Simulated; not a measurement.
# NiAs-type BaO

The computed numbers are results of PBEsol, scalar-relativistic (no spin polarisation) in a plane-wave PAW code at 420 eV, Γ-centred 10×10×6 mesh, 0.05 eV Gaussian smearing; PAW files: the program's generated set soft_2.

```
CELL_PARAMETERS angstrom
3.77236 0.00000 0.00000
-1.88618 3.26696 0.00000
0.00000 0.00000 6.64395
ATOMIC_POSITIONS crystal
Ba 0.00000 0.00000 0.00000
Ba 0.00000 0.00000 0.50000
O 0.33333 0.66667 0.25000
O 0.66667 0.33333 0.75000
```

This is a trial structure: the heavier alkaline earths' oxides and chalcogenides take the rock-salt structure.

**Question.** Which orbitals make up the states within about 0.6 eV of the valence edge?

**Answer.** O 2p 94 % (shares among the projected shells); the gap is 2.21 eV. The projected shells catch only 8 % of the states at the conduction edge, which lie mostly on empty orbitals that aren't projected.

Density of states (tetrahedra, averaged over 0.5 eV; states/eV per cell of 4 atoms; energy in eV from the Fermi level; projections on Löwdin-orthogonalised atomic orbitals, summed over sites):

```tsv
E	total	O 2p	Ba 6s	Ba 5p	O 2s	Ba 5s
-3.10	1.7	1.4	0.1	0.0	0.0	0.0
-2.60	7.4	6.3	0.3	0.1	0.0	0.0
-2.10	6.4	5.6	0.2	0.2	0.0	0.0
-1.60	7.8	7.0	0.1	0.3	0.0	0.0
-1.10	0.7	0.7	0.0	0.0	0.0	0.0
-0.60	0.0	0.0	0.0	0.0	0.0	0.0
-0.10	0.0	0.0	0.0	0.0	0.0	0.0
0.40	0.0	0.0	0.0	0.0	0.0	0.0
0.90	0.0	0.0	0.0	0.0	0.0	0.0
1.40	0.4	0.0	0.0	0.0	0.0	0.0
1.90	1.2	0.1	0.0	0.0	0.0	0.0
2.40	1.4	0.1	0.1	0.0	0.0	0.0
2.90	2.3	0.1	0.2	0.0	0.0	0.0
3.40	2.5	0.1	0.3	0.0	0.0	0.0
3.90	2.6	0.1	0.3	0.0	0.0	0.0
4.40	2.8	0.1	0.4	0.0	0.0	0.0
4.90	3.7	0.2	0.8	0.0	0.1	0.0
5.40	3.3	0.1	0.6	0.0	0.0	0.0
5.90	3.6	0.1	0.4	0.0	0.0	0.0
```

Formal charges Ba²⁺, O²⁻ balance and leave closed shells on every ion, so a band insulator is expected, and the gap is 2.21 eV.

Kohn–Sham gaps of semilocal functionals lie under measured ones, often by a third or more. Scalar-relativistic only: spin–orbit splittings of the heavy atoms' levels are missing.

The PBEsol single point behind this (4 atoms in its input) took 14 s of wall time on 4 threads (processor not recorded). The program was a development build.
